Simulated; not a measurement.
Field gradients at the nuclei in Ti₅Ge₃ at a changed volume

The cell is a COD entry, relaxed with PBE at fixed cell and then changed (volume scaled by 1.02, ions relaxed).

Space group P6_3/mcm (No. 193); a = 7.5869, c = 5.2576 Å, γ = 120.00°.

| site | Wyckoff | site symmetry | x | y | z |
| --- | --- | --- | --- | --- | --- |
| Ti1 | 4d | 3.2 | 0.3333 | 0.6667 | 0.0000 |
| Ti5 | 6g | m2m | 0.2509 | 0.0000 | 0.2500 |
| Ge | 6g | m2m | 0.6105 | 0.0000 | 0.2500 |

One atom of each set is listed.

The numbers come from a DFT calculation (PBE, plane waves and PAW, scalar-relativistic, 420 eV cutoff, Γ-centred 6×6×7 k-points, Fermi–Dirac smearing 0.05 eV).

Conventions: |V_zz| ≥ |V_yy| ≥ |V_xx|, η = (V_xx − V_yy)/V_zz, C_Q = eQV_zz/h.

⁴⁷Ti: I = 5/2, Q = 302.0 mb; 73Ge: I = 9/2, Q = -196.0 mb. Quadrupole moments are those of Pyykkö's year-2017 table.

| site | atoms | first shell | V_zz (10²¹ V/m²) | η | C_Q (MHz) |
| --- | --- | --- | --- | --- | --- |
| Ti1 | 4 | 8 Ti at 2.63–3.18 Å, 6 Ge at 2.69 Å | -1.81 | 0.00 | -13.2 |
| Ti5 | 6 | 5 Ge at 2.59–2.83 Å, 10 Ti at 3.18–3.30 Å | -3.83 | 0.08 | -28.0 |
| Ge | 6 | 9 Ti at 2.59–2.83 Å, 2 Ge at 3.12 Å | 7.70 | 0.63 | -36.5 |

An axis of threefold or higher order runs through Ti1, so V_zz lies along it and η is zero.

With no gap above 0.1 eV, as in a metal, the gradients converge slowly in k; expect changes of a tenth or more on a denser mesh.

The relaxation (3 steps) took 38 s of wall time (2.3 min of CPU time) and 1.6 GiB at its peak, on 4 threads of Intel Xeon Platinum 8375C CPU @ 2.90GHz (Ice Lake) (x86_64; 16 cores open to the job, memory cap 8.0 GiB, no GPU), a shared host with a load of 0.6 a core.
